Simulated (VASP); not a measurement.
# KF: G0W0 on PBE, by tags set and frequency points

KF, Fm-3m (no. 225), 2 atoms in the cell. PBE, GW; PAW potentials K_sv_GW, F_GW (PBE set).

| Tags set | Frequency points | Quasiparticle gap on the mesh (eV) | Gap of the starting point on the mesh (eV) | Quasiparticle gap at the zone centre (eV) | Starting gap at the zone centre (eV) | Correction of the gap between the band edges on the mesh (eV) |
|---|---|---|---|---|---|---|
| NOMEGA = 48, OMEGAMAX left out | 48 | 9.67 | 6.18 | 9.67 | 6.18 | 3.49 |
| NOMEGA = 48, OMEGAMAX = 30 | 48 | 9.69 | 6.18 | 9.69 | 6.18 | 3.51 |
| NOMEGA = 96, OMEGAMAX left out | 96 | 9.67 | 6.18 | 9.67 | 6.18 | 3.50 |
| NOMEGA = 96, OMEGAMAX = 30 | 96 | 9.67 | 6.18 | 9.67 | 6.18 | 3.49 |
| NOMEGA = 96, OMEGAMAX = 20 | 96 | 9.66 | 6.18 | 9.66 | 6.18 | 3.48 |
| NOMEGA = 96, OMEGAMAX = 60 | 96 | 9.68 | 6.18 | 9.68 | 6.18 | 3.50 |
| NOMEGA = 200, OMEGAMAX left out | 200 | 9.73 | 6.18 | 9.73 | 6.18 | 3.55 |
| NOMEGA = 200, OMEGAMAX = 30 | 200 | 9.67 | 6.18 | 9.67 | 6.18 | 3.49 |

Limits: the gaps are those between levels on the mesh, so a band edge that lies off it isn't seen.

## Input of the first row

INCAR.step1:
```
ALGO     = Normal         # electronic algorithm
EDIFF    = 1E-8           # SCF threshold, eV
ENCUT    = 600            # plane-wave cutoff, eV
GGA      = PE             # functional
ISMEAR   = 0              # smearing method
KPAR     = 4            
LASPH    = True           # aspherical terms in the spheres
LCHARG   = False          # write CHGCAR
LREAL    = False          # projectors in reciprocal space
LWAVE    = True           # write WAVECAR
NELM     = 150            # most SCF steps
PREC     = Accurate       # precision mode
SIGMA    = 0.05           # smearing width, eV
```

INCAR.step2, as INCAR.step1 but for:
```
- ALGO = Normal
- NELM = 150
+ ALGO = Exact
+ ISTART = 1
+ LOPTICS = True
+ NBANDS = 180
+ NELM = 1
```

INCAR.step3, as INCAR.step2 but for:
```
- ALGO = Exact
- EDIFF = 1E-8
- LOPTICS = True
- LWAVE = True
- NELM = 1
+ ALGO = EVGW0
+ ENCUTGW = 160
+ LWAVE = False
+ NBANDSGW = 12
+ NELMGW = 1
+ NOMEGA = 48
+ PRECFOCK = Fast
```

KPOINTS:
```
k-points
0
Gamma
  4 4 4
```

POSCAR:
```
KF
1.0
    0.0000000000      2.6718500000      2.6718500000
    2.6718500000      0.0000000000      2.6718500000
    2.6718500000      2.6718500000      0.0000000000
K F
1 1
Direct
    0.0000000000      0.0000000000      0.0000000000
    0.5000000000      0.5000000000      0.5000000000
```

Commands (each step's output is kept before the next begins):
```
cat potpaw_PBE.64/K_sv_GW/POTCAR potpaw_PBE.64/F_GW/POTCAR > POTCAR
cp INCAR.step1 INCAR
mpirun -np 4 vasp_std > vasp.out
cp INCAR.step2 INCAR
mpirun -np 4 vasp_std > vasp.out
cp INCAR.step3 INCAR
mpirun -np 4 vasp_std > vasp.out
```

Changes of the last row against the first:
```
(step 3)
- NOMEGA = 48
+ NOMEGA = 200
+ OMEGAMAX = 30
```

VASP 6.6.1 took 75 s on 4 cores (AMD EPYC 7R43 (Zen 3)), a shared host.
